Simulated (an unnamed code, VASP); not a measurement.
# GaP (GaP(110)): VASP beside the unnamed code, part 2 of 3

One calculation is typed for both programs; each brings its own data sets and cutoff. How far apart do they land?  The structure shown is the end of the VASP relaxation below.

VASP 6.6.1 and the unnamed code.

So far: Set-up; VASP: relaxation, PBE.

## Step 3: unnamed code: single point, PBE

Level of this step: the unnamed code beside VASP: Kohn-Sham DFT, plane waves, PBE (unnamed code).

The unnamed code runs on its default PAW (the set named soft_2) files.

The same cell, functional, mesh and smearing now go to the unnamed code, which takes its cutoff from its data sets.

Contents of input.yaml:

```yaml
crystal:
  lattice:
    - [3.87393285, 0.0, 0.0]
    - [0.0, 5.47856837, 0.0]
    - [0.0, 0.0, 31.74398275]
  atoms:
    - { symbol: Ga, position: [0.0, 0.05782142, 0.26501233] }
    - { symbol: Ga, position: [0.5, 0.48314359, 0.31094943] }
    - { symbol: Ga, position: [0.0, 0.98916038, 0.3766087] }
    - { symbol: Ga, position: [0.5, 0.48845906, 0.43761364] }
    - { symbol: Ga, position: [0.0, 0.9903911, 0.5] }
    - { symbol: Ga, position: [0.5, 0.48845906, 0.56238636] }
    - { symbol: Ga, position: [0.0, 0.98916038, 0.6233913] }
    - { symbol: Ga, position: [0.5, 0.48314359, 0.68905057] }
    - { symbol: Ga, position: [0.0, 0.05782142, 0.73498767] }
    - { symbol: P, position: [0.0, 0.73711687, 0.31443615] }
    - { symbol: P, position: [0.5, 0.26904447, 0.2447218] }
    - { symbol: P, position: [0.0, 0.7406454, 0.43826787] }
    - { symbol: P, position: [0.5, 0.24322324, 0.37508003] }
    - { symbol: P, position: [0.0, 0.7406454, 0.56173213] }
    - { symbol: P, position: [0.5, 0.24238003, 0.5] }
    - { symbol: P, position: [0.0, 0.73711687, 0.68556385] }
    - { symbol: P, position: [0.5, 0.24322324, 0.62491997] }
    - { symbol: P, position: [0.5, 0.26904447, 0.7552782] }
hamiltonian:
  xc: pbe
  pseudopotentials: { kind: paw }
kpoints:
  mp_grid: { grid: [6, 5, 1] }
scf:
  occupations: { method: gaussian, width: 0.03 }
  n_extra_bands: 8
efield:
  axis: 3
  dipole_correction: true
  ramp_width: 0.04
output:
  forces: true
  eigenvalues: true
```

Run with:

```sh
> dft run input.yaml --threads 4 --pin off --max-ram 18432MiB --backend cpu --events-out ev --progress --plain --runs-dir out
```

Numbers of over 12 decimals in the logs are rounded to 6 here.

Output:

```text
scf.n_extra_bands = 8 over 81 filled bands (N_el = 162.0): the run solves 89 bands
Engine: dft, aarch64-unknown-linux-gnu
Pseudopotentials: kind: paw
Pseudopotential: Ga, paw, valence charge 13, recommended cutoff 420 eV (normal), Ga.paw
Pseudopotential: P, paw, valence charge 5, recommended cutoff 420 eV (normal), P.paw
Functional definition: PBE
  parameter kappa = 0.804
  parameter beta = 0.066725
  exchange = pbe_x(kappa = kappa, mu = beta*pi^2/3)
  correlation = pbe_c(beta = beta)
Crystal: 18 atoms, lattice volume = 673.722 Å³
Basis set: ecut = 420 eV, 13249 PW (Γ), exchange–correlation on 54×80×432 points (8 copies of the dense FFT grid, shifted against one another)
Bands: 89, of which v1, the nominal top of the filled ones, is band 81 counted from 1 (80 counted from 0)
Symmetry: 2 space group operations
k-points: 12 of 30 (time reversal used)
Non-local potential: Ga, projectors of the file, l = 0: 2, l = 1: 2, l = 2: 3, l = 3: 1
Non-local potential: P, projectors of the file, l = 0: 2, l = 1: 2, l = 2: 2
PAW form: soft (Blöchl's): semilocal exchange-correlation on the pseudo side does not see the compensation charge
PAW one-centre angular grid: Ga, 590 points (default); XC on 64 Gauss nodes
PAW one-centre angular grid: P, 110 points (default); XC on 64 Gauss nodes
Initial density: superposition of atomic densities (neutral atoms: chi_scale 0, normalization atom), corrected by the library's trained network
Initial wavefunctions: pseudopotential atomic-orbital guess
Functional: x = pbe(κ = 0.804, μ = 0.219515), c = pbe(β = 0.066725)
SCF iter   1: F=—  HF=-40854.006287 eV  |F-HF|=—  |Δ(HF+E_count)|=         —  Δρ=1.64e-3  dr2=8.03e-2  ethr=1.77e-3  p=0.000 e·Å  D=8.13e-14 V/Å  ΔV_dip=-0.00 eV  dr2_dipole=3.17e-8  V_vac-E_F(+/−)=4.63/4.63 eV  ⟨swp⟩=8.9  Hψ=5174  notcnv=0
efield: sawtooth ramp at fractional position 0.9800 (placed from the atoms, in the widest stretch of the axis that holds none; the zero of the levels goes with the place), width 0.0400; the density the first Hamiltonian is built on has a dipole p = 0.000 e·Å; the dipole correction subtracts the counter field D = 8.13e-14 V/Å, which shifts the + side's vacuum level by -0.00 eV against the − side's; the planar-averaged density in the ramp window peaks in size at 1.9e-5 e/Å³
preconditioner: auto → Resta (q_TF=auto, 2.151 Å⁻¹)  ε∞=3.1  [insulator: Δε(μ)=1.027 eV  Ē_g=12.687 eV  σ=0.030 eV  W_gap=1.00  n_scr=124 (ndim 8)  ℏωp=18.2 eV  f_vac=0.419  D(μ)=0.00/eV (n_scr^D=0)  ε∞_Penn≈3.1  vacuum switching on, ρ_ref=1.2e-2 e/Å³]
SCF iter   2: F=—  HF=-40853.988177 eV  |F-HF|=—  |Δ(HF+E_count)|=   1.81e-2  Δρ=1.04e-3  dr2=3.97e-2  ethr=4.96e-5  p=0.000 e·Å  D=2.27e-5 V/Å  ΔV_dip=-0.00 eV  dr2_dipole=1.28e-7  V_vac-E_F(+/−)=4.81/4.81 eV  ⟨swp⟩=3.7  Hψ=2422  notcnv=0  defer=25
SCF iter   3: F=—  HF=-40853.984362 eV  |F-HF|=—  |Δ(HF+E_count)|=   3.81e-3  Δρ=5.97e-4  dr2=2.94e-3  ethr=2.45e-5  p=-0.000 e·Å  D=-4.71e-6 V/Å  ΔV_dip=0.00 eV  dr2_dipole=4.99e-9  V_vac-E_F(+/−)=4.71/4.71 eV  ⟨swp⟩=2.4  Hψ=1309  notcnv=0  defer=25
SCF iter   4: F=—  HF=-40853.985600 eV  |F-HF|=—  |Δ(HF+E_count)|=   1.24e-3  Δρ=2.78e-4  dr2=1.28e-3  ethr=1.81e-6  p=0.000 e·Å  D=1.94e-5 V/Å  ΔV_dip=-0.00 eV  dr2_dipole=8.91e-8  V_vac-E_F(+/−)=4.69/4.69 eV  ⟨swp⟩=2.2  Hψ=2032  notcnv=0  defer=25
SCF iter   5: F=—  HF=-40853.985348 eV  |F-HF|=—  |Δ(HF+E_count)|=   2.52e-4  Δρ=1.02e-4  dr2=1.10e-4  ethr=7.89e-7  p=-0.000 e·Å  D=-8.67e-6 V/Å  ΔV_dip=0.00 eV  dr2_dipole=2.07e-8  V_vac-E_F(+/−)=4.68/4.68 eV  ⟨swp⟩=2.0  Hψ=1919  notcnv=0  defer=25
SCF iter   6: F=—  HF=-40853.985382 eV  |F-HF|=—  |Δ(HF+E_count)|=   3.34e-5  Δρ=2.60e-5  dr2=1.40e-5  ethr=6.80e-8  p=0.000 e·Å  D=2.67e-5 V/Å  ΔV_dip=-0.00 eV  dr2_dipole=1.75e-7  V_vac-E_F(+/−)=4.68/4.69 eV  ⟨swp⟩=2.7  Hψ=2036  notcnv=0  defer=25
SCF iter   7: F=—  HF=-40853.985313 eV  |F-HF|=—  |Δ(HF+E_count)|=   6.90e-5  Δρ=1.86e-5  dr2=3.49e-6  ethr=8.63e-9  p=-0.000 e·Å  D=-5.71e-5 V/Å  ΔV_dip=0.00 eV  dr2_dipole=7.94e-7  V_vac-E_F(+/−)=4.68/4.68 eV  ⟨swp⟩=2.2  Hψ=2044  notcnv=0  defer=25
SCF iter   8: F=—  HF=-40853.985313 eV  |F-HF|=—  |Δ(HF+E_count)|=   1.48e-7  Δρ=5.17e-6  dr2=4.85e-7  ethr=2.15e-9  p=0.000 e·Å  D=3.63e-5 V/Å  ΔV_dip=-0.00 eV  dr2_dipole=3.38e-7  V_vac-E_F(+/−)=4.68/4.68 eV  ⟨swp⟩=2.0  Hψ=2015  notcnv=0  defer=25
SCF iter   9: F=—  HF=-40853.985313 eV  |F-HF|=—  |Δ(HF+E_count)|=   1.92e-7  Δρ=2.82e-6  dr2=1.77e-7  ethr=6.17e-11  p=-0.000 e·Å  D=-2.53e-5 V/Å  ΔV_dip=0.00 eV  dr2_dipole=1.47e-7  V_vac-E_F(+/−)=4.68/4.68 eV  ⟨swp⟩=12.8  Hψ=5573  notcnv=0
SCF iter  10: F=-40853.985313 eV  HF=-40853.985313 eV  |F-HF|=2.43e-8  |Δ(HF+E_count)|=   1.72e-8  Δρ=1.39e-6  dr2=2.99e-8  ethr=6.17e-11  p=-0.000 e·Å  D=-9.36e-6 V/Å  ΔV_dip=0.00 eV  dr2_dipole=2.01e-8  V_vac-E_F(+/−)=4.68/4.68 eV  ⟨swp⟩=4.0  Hψ=3403  notcnv=0
SCF 1 converged in 10 iterations: F = -40853.985313 eV  dr2 = 2.99e-8
  greatest PAW one-centre occupation: 0.995 electrons in one spin orbital (limit 2), on the Ga atom at site 0 (counted from 0), in its partial waves of l = 2
SCF converged after 10 iterations
Free energy (F): -40853.985313 eV
Harris-Foulkes:  -40853.985313 eV  (|F-HF|=2.43e-8)
Internal energy: -40853.985313 eV  (E = F + TS)
E sigma→0 (E₀):  -40853.985313 eV
Fermi energy:    1.985639 eV
Dipole field:    D = 0.000095 V/Å  (p = 0.000352 e·Å, saw-weighted, corrected)
Work function:   Φ+ = 4.6816 eV   Φ− = 4.6846 eV
Levels:          The Fermi level and band energies are counted from a zero that moves with the ramp; work functions are not
--- Per-component energies (eV) ---
  E_band       = -1423.380310
  E_kinetic    = 1661.906843
  E_local      = -140235.412857  (includes V_loc(G=0)·N_el)
  E_nonlocal   = 4127.721815
  E_hartree    = 68926.520461
  E_xc         = -1169.471291
  E_vxc        = -1060.822624  (∫ρ·V_xc dr)
  E_paw        = -23024.310258  (= ΣΔE_a)
  E_vpaw       = -3769.814865  (= ΣTr[D̂ρ^β])
  E_aug_tail   = -0.000927  (compensation charges beyond the density's cutoff)
  E_efield     = 0.000000  (sawtooth field / dipole correction)
  E_vefield    = 0.000000  (∫n·V_field dr)
  E_ewald      = 48859.060901
  E_smearing   = -0.000000  (= −TS)
  E_closure    = -0.000000  (closes the sum)
  Σ components = -40853.985313   (vs F -40853.985313, Δ=0.00e0)
--- Forces (eV/Å), atoms counted from 1 ---
  atom   1  Ga     0.00000000     0.02251195     0.01359583
  atom   2  Ga    -0.00000000     0.05761808     0.02715427
  atom   3  Ga    -0.00000000    -0.00111265     0.01157725
  atom   4  Ga    -0.00000000    -0.00063064    -0.01641287
  atom   5  Ga    -0.00000000    -0.01394941     0.00004021
  atom   6  Ga     0.00000000    -0.00062811     0.01649175
  atom   7  Ga    -0.00000000    -0.00110609    -0.01150828
  atom   8  Ga    -0.00000000     0.05763203    -0.02710007
  atom   9  Ga    -0.00000000     0.02254464    -0.01358330
  atom  10  P     -0.00000000     0.01760427     0.00259512
  atom  11  P      0.00000000    -0.06981731     0.13332820
  atom  12  P      0.00000000     0.00827724    -0.00723366
  atom  13  P     -0.00000000    -0.01616647     0.01446923
  atom  14  P      0.00000000     0.00827678     0.00713696
  atom  15  P      0.00000000    -0.02265268    -0.00005110
  atom  16  P     -0.00000000     0.01759252    -0.00267150
  atom  17  P     -0.00000000    -0.01616926    -0.01456721
  atom  18  P     -0.00000000    -0.06980663    -0.13335342
  max |Σ_I F_I| component: 9.26e-5 eV/Å
--- Band table (eV; the first three rows and the last of 12) ---
  k-point 0: bands = [... 77 lower, 1.1242, 1.2387, 1.3461, 1.4444, 3.0233, 3.2371, 3.3667, 3.4153, ... 4 higher]
  k-point 1: bands = [... 77 lower, 0.9967, 1.0435, 1.0619, 1.0856, 3.1085, 3.3558, 3.5896, 3.6149, ... 4 higher]
  k-point 2: bands = [... 77 lower, 0.5103, 0.5314, 0.6758, 0.7331, 2.9953, 3.1350, 3.3791, 3.5029, ... 4 higher]
  k-point 11: bands = [... 77 lower, 0.0465, 0.2019, 0.5810, 0.6673, 2.8525, 3.1706, 3.5173, 4.1313, ... 4 higher]
```

The job ended after 38 s (4 threads of Arm Neoverse V1, shared host; peak memory 1.7 GiB; 2.4 min of CPU time).

## Step 4: Comparison

Known differences besides the PAW data sets themselves: the data sets hold 162 valence electrons in the unnamed code (default PAW (the set named soft_2) files) and 72 in VASP; the cutoff is 420 eV in the unnamed code and 320 eV in VASP (PREC = Normal, projectors in real space); VASP leaves aspherical gradient terms in its spheres out (LASPH is not set), the unnamed code keeps them. Total energies have different zeros and are not compared.

The two programs side by side:

| quantity | unnamed code | VASP | difference |
| --- | --- | --- | --- |
| gap on the k mesh (eV) | 1.083 | 1.097 | -0.015 |

At this near-relaxed geometry the largest component of a force difference is 111 meV/Å.

## Step 5: Further runs

The difference is large enough to ask for its cause, so further runs change the set-up of one program at a time, as the table lists.

| run | r.m.s. force difference (meV/Å) |
| --- | --- |
| as above | 27 |
| norm-conserving potentials (cutoff 1088 eV) | 25 |

The further unnamed-code run took 2.6 min on 4 threads of Arm Neoverse V1, shared host.

## Step 6: unnamed code: band structure, PBE

Levels along a path test the potential and the projectors away from the mesh points.

Contents of input.yaml:

```yaml
crystal:
  lattice:
    - [3.8739328474, 0.0, 0.0]
    - [0.0, 5.4785683725, 0.0]
    - [0.0, 0.0, 31.7439827532]
  atoms:
    - { symbol: Ga, position: [0.0, 0.0578214217, 0.2650123308] }
    - { symbol: Ga, position: [0.5, 0.4831435861, 0.3109494348] }
    - { symbol: Ga, position: [0.0, 0.9891603784, 0.376608705] }
    - { symbol: Ga, position: [0.5, 0.4884590626, 0.4376136399] }
    - { symbol: Ga, position: [0.0, 0.9903910971, 0.5] }
    - { symbol: Ga, position: [0.5, 0.4884590626, 0.5623863601] }
    - { symbol: Ga, position: [0.0, 0.9891603784, 0.623391295] }
    - { symbol: Ga, position: [0.5, 0.4831435861, 0.6890505652] }
    - { symbol: Ga, position: [0.0, 0.0578214217, 0.7349876692] }
    - { symbol: P, position: [0.0, 0.7371168692, 0.3144361504] }
    - { symbol: P, position: [0.5, 0.2690444722, 0.2447217998] }
    - { symbol: P, position: [0.0, 0.7406454045, 0.438267865] }
    - { symbol: P, position: [0.5, 0.2432232402, 0.3750800349] }
    - { symbol: P, position: [0.0, 0.7406454045, 0.561732135] }
    - { symbol: P, position: [0.5, 0.2423800333, 0.5] }
    - { symbol: P, position: [0.0, 0.7371168692, 0.6855638496] }
    - { symbol: P, position: [0.5, 0.2432232402, 0.6249199651] }
    - { symbol: P, position: [0.5, 0.2690444722, 0.7552782002] }
hamiltonian:
  xc: pbe
  pseudopotentials: { kind: paw }
kpoints:
  mp_grid: { grid: [6, 5, 1] }
  band_path:
    path:
      - [0.0, 0.0, 0.0]
      - [0.07692, 0.0, 0.0]
      - [0.15385, 0.0, 0.0]
      - [0.26923, 0.0, 0.0]
      - [0.34615, 0.0, 0.0]
      - [0.42308, 0.0, 0.0]
      - [0.5, 0.0, 0.0]
      - [0.5, 0.07692, 0.0]
      - [0.5, 0.19231, 0.0]
      - [0.5, 0.26923, 0.0]
      - [0.5, 0.34615, 0.0]
      - [0.5, 0.46154, 0.0]
      - [0.5, 0.5, 0.0]
      - [0.42308, 0.5, 0.0]
      - [0.30769, 0.5, 0.0]
      - [0.23077, 0.5, 0.0]
      - [0.11538, 0.5, 0.0]
      - [0.03846, 0.5, 0.0]
      - [0.0, 0.5, 0.0]
      - [0.0, 0.38462, 0.0]
      - [0.0, 0.30769, 0.0]
      - [0.0, 0.23077, 0.0]
      - [0.0, 0.11538, 0.0]
      - [0.0, 0.03846, 0.0]
      - [0.03846, 0.03846, 0.0]
      - [0.11538, 0.11538, 0.0]
      - [0.19231, 0.19231, 0.0]
      - [0.30769, 0.30769, 0.0]
      - [0.38462, 0.38462, 0.0]
      - [0.5, 0.5, 0.0]
    npoints: 1
scf:
  occupations: { method: gaussian, width: 0.03 }
  n_extra_bands: 15
efield:
  axis: 3
  dipole_correction: true
  ramp_width: 0.04
output:
  forces: true
  eigenvalues: true
```

Output:

```text
[...]
Crystal: 18 atoms, lattice volume = 673.722 Å³
Basis set: ecut = 420 eV, 13249 PW (Γ), exchange–correlation on 54×80×432 points (8 copies of the dense FFT grid, shifted against one another)
Bands: 96, of which v1, the nominal top of the filled ones, is band 81 counted from 1 (80 counted from 0)
Symmetry: 2 space group operations
[...]
k-point 0: bands = [... 77 lower, 1.1242, 1.2387, 1.3461, 1.4444, 3.0233, 3.2371, 3.3667, 3.4153, ... 11 higher]
  k-point 1: bands = [... 77 lower, 0.9967, 1.0435, 1.0619, 1.0856, 3.1085, 3.3558, 3.5896, 3.6149, ... 11 higher]
  k-point 2: bands = [... 77 lower, 0.5103, 0.5314, 0.6758, 0.7331, 2.9952, 3.1350, 3.3791, 3.5029, ... 11 higher]
  k-point 11: bands = [... 77 lower, 0.0465, 0.2019, 0.5810, 0.6673, 2.8525, 3.1706, 3.5173, 4.1313, ... 11 higher]
[key lines of the parts left out:]
SCF converged after 10 iterations
Free energy (F): -40853.985313 eV
Fermi energy:    1.985638 eV
Dipole field:    D = -0.000013 V/Å  (p = -0.000048 e·Å, saw-weighted, corrected)
Work function:   Φ+ = 4.6833 eV   Φ− = 4.6829 eV
```

Run time: 79 s. Hardware: 4 threads; peak memory 2.3 GiB; 5.2 min of CPU time.

(Part 2 of 3 ends here.)

[Lines on the potential files, build, host, timing and source positions are cut from VASP's logs without a mark.]

[Logs are printed without paths, hosts, clocks, repeated set-up lines and the standing remarks that a program may print on its own settings, such as how far it seeks lower states.]

[Hosts, paths, dates, database ids (printed as entryN), source tags and the programs' standing remarks are cut or masked in the printed files.]
